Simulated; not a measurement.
input.yaml

```yaml
crystal:
  lattice:
    - [0.0, 2.7391031705, 2.7391031705]
    - [2.7391031705, 0.0, 2.7391031705]
    - [2.7391031705, 2.7391031705, 0.0]
  atoms:
    - { symbol: P, position: [0.125, 0.125, 0.125] }
    - { symbol: P, position: [0.875, 0.875, 0.875] }
hamiltonian:
  xc: pbe
  pseudopotentials:
    kind: paw
    paw:
      P: "pseudopotentials/P.paw"
basis:
  ecutwfc: 420
  fft_grid_basis: typed
kpoints:
  mp_grid: { grid: [16, 16, 16], shift: [0, 0, 0] }
magnetization:
  spin_polarized: false
scf:
  occupations: { method: fermi_dirac, width: 0.1 }
output:
  write_density: true
  write_potential: true
  elf: true
  volumetric_format: npy
```

Output

```
Engine: dft, x86_64-unknown-linux-gnu
Pseudopotentials: kind: paw
Pseudopotential: P, paw, valence charge 5, recommended cutoff 420 eV (normal) 
Functional definition: PBE
  parameter kappa = 0.804
  parameter beta = 0.06672455060314922
  exchange = pbe_x(kappa = kappa, mu = beta*pi^2/3)
  correlation = pbe_c(beta = beta)
Crystal: 2 atoms, lattice volume = 41.101 Å³
Basis set: ecut = 420 eV, 821 PW (Γ)
Bands: 9, of which v1, the nominal top of the filled ones, is band 5 counted from 1 (4 counted from 0)
Symmetry: 48 space group operations
Space group: Fd-3m (ITA 227), of the structure as read, at distance tolerance 3.5e-5 Å
k-points: 145 of 4096
Non-local potential: P, projectors of the file, l = 0: 2, l = 1: 2, l = 2: 2
PAW form: soft (Blöchl's): semilocal exchange-correlation on the pseudo side does not see the compensation charge
PAW one-centre angular grid: P, 110 points (default); XC on 64 Gauss nodes
Initial density: superposition of atomic densities (neutral atoms: chi_scale 0, normalization atom), corrected by the library's trained network
Initial wavefunctions: pseudopotential atomic-orbital guess
Functional: x = pbe(κ = 0.804, μ = 0.2195149727645171), c = pbe(β = 0.06672455060314922)
SCF iter   1: F=—  HF=-1510.281926 eV  |F-HF|=—  |Δ(HF+E_count)|=         —  Δρ=1.79e-3  dr2=8.02e-4  ethr=1.77e-3  ⟨swp⟩=6.4  Hψ=10874  notcnv=0
SCF iter   2: F=—  HF=-1510.281886 eV  |F-HF|=—  |Δ(HF+E_count)|=   4.08e-5  Δρ=9.63e-4  dr2=2.42e-4  ethr=8.02e-6  ⟨swp⟩=2.5  Hψ=3286  notcnv=0
SCF iter   3: F=—  HF=-1510.281970 eV  |F-HF|=—  |Δ(HF+E_count)|=   8.46e-5  Δρ=1.67e-4  dr2=6.96e-6  ethr=2.42e-6  ⟨swp⟩=2.8  Hψ=2187  notcnv=0
SCF iter   4: F=—  HF=-1510.281971 eV  |F-HF|=—  |Δ(HF+E_count)|=   6.62e-7  Δρ=6.99e-5  dr2=1.09e-6  ethr=6.96e-8  ⟨swp⟩=2.0  Hψ=1601  notcnv=0
iter 5 did not close the SCF: its close was put off for the readings that it lacked (scf_convergence_deferred on its scf_iter line)
SCF iter   5: F=-1510.281971 eV  HF=-1510.281971 eV  |F-HF|=4.57e-9  |Δ(HF+E_count)|=   5.25e-7  Δρ=4.45e-6  dr2=4.74e-9  ethr=1.09e-8  ⟨swp⟩=2.3  Hψ=1947  notcnv=0
SCF iter   6: F=-1510.281971 eV  HF=-1510.281971 eV  |F-HF|=3.87e-11  |Δ(HF+E_count)|=   6.34e-9  Δρ=8.59e-7  dr2=1.84e-10  ethr=4.74e-11  ⟨swp⟩=2.3  Hψ=6472  notcnv=0
SCF 1 converged in 6 iterations: F = -1510.281971 eV  dr2 = 1.84e-10
SCF converged after 6 iterations
Free energy (F): -1510.281971 eV
Harris-Foulkes:  -1510.281971 eV  (|F-HF|=3.87e-11)
Internal energy: -1510.239600 eV  (E = F + TS)
E sigma→0 (E₀):  -1510.260786 eV
Entropy (-TS):   -0.042371 eV (-21.186 meV/atom)
Fermi energy:    6.937310 eV
--- Per-component energies (eV) ---
  E_band       = 2.980752
  E_kinetic    = 137.267779
  E_local      = -135.451609  (includes V_loc(G=0)·N_el)
  E_nonlocal   = 67.913528
  E_hartree    = 33.709664
  E_xc         = -121.133257
  E_vxc        = -119.172571  (∫ρ·V_xc dr)
  E_paw        = -1138.561319  (= ΣΔE_a)
  E_vpaw       = -14.995627  (= ΣTr[D̂ρ^β])
  E_aug_tail   = 0.000007  (compensation charges beyond the density's cutoff)
  E_ewald      = -353.984394
  E_smearing   = -0.042371  (= −TS)
  E_closure    = 0.000000  (closes the sum)
  Σ components = -1510.281971   (vs F -1510.281971, Δ=0.00e0)
--- Band table (eV; the first three rows and the last of 145) ---
  k-point 0: bands = ["-8.0831", "3.4907", "3.8776", "3.8776", "3.8776", "7.0067", "7.0067", "7.0067", "12.9244"]
  k-point 1: bands = ["-8.0385", "2.6447", "3.8157", "3.8157", "4.5441", "7.1010", "7.1010", "7.1284", "13.1078"]
  k-point 2: bands = ["-7.9059", "1.5826", "3.6571", "3.6571", "4.9973", "7.3454", "7.3454", "7.5957", "13.2943"]
  k-point 144: bands = ["-4.4514", "-4.4514", "0.9753", "0.9753", "8.4711", "8.4711", "9.4537", "9.4537", "14.3292"]
```

Command:

```sh
dft run input.yaml --threads 1 --pin off --max-ram 3584MiB --backend cpu --events-out ev --progress --plain --runs-dir out
```

On 1 thread of Intel(R) Xeon(R) Platinum 8259CL CPU @ 2.50GHz (Skylake/Cascade Lake) (shared host) this took about 8.3 s of wall time and 6.7 s of CPU time.
